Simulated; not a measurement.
Property card for SiC₅

Theory: DFT PBE, scalar-relativistic, plane waves, PAW.

Settings: cutoff 420 eV, Γ-centred mesh 12×12×4 on the computed 12-atom cell, Gaussian smearing of 0.10 eV; no spin polarisation.

The structure is relaxed at this level of theory with its symmetry kept, and needn't be the ground state of this composition.

Space group P6_3/mcm (No. 193). a = 4.650 Å, b = 4.650 Å, c = 7.529 Å, α = 90.00°, β = 90.00°, γ = 120.00°
| atom | site | symmetry | x | y | z |
| --- | --- | --- | --- | --- | --- |
| Si | 2a | -62m | 0.0000 | 0.0000 | 0.7500 |
| C | 6g | m2m | 0.6198 | 0.0000 | 0.7500 |
| C | 4c | -6.. | 0.3333 | 0.6667 | 0.7500 |

```json
{"Space group": "P6_3/mcm (No. 193)", "Volume per atom": "11.75 Å³", "Formation energy from the elements' standard states (uncorrected)": "+0.389 eV/atom", "Kohn–Sham band gap": "zero, with almost no states at the Fermi level", "Density of states at the Fermi level": "0.0 states/eV per cell", "Orbital (Löwdin) character within 0.5 eV of the Fermi level": "C 2p 91 %, Si 3p 7 %"}
```

The cell holds layers, chains or molecules and no dispersion correction was added, so their binding is poorly described.

The cell was found from a proposed guess, not taken from experiment. Löwdin shares on free-atom orbitals overweight diffuse shells.

Wall time of the runs with 12 atoms in the input, where recorded: PBE single point, 80 s; PBE cell relaxation (2 runs), 14 s to 3.2 min each. They ran on one thread of Arm Neoverse V2. Each time covers all that its run computed. The hosts were shared with other jobs. The program was a development build.
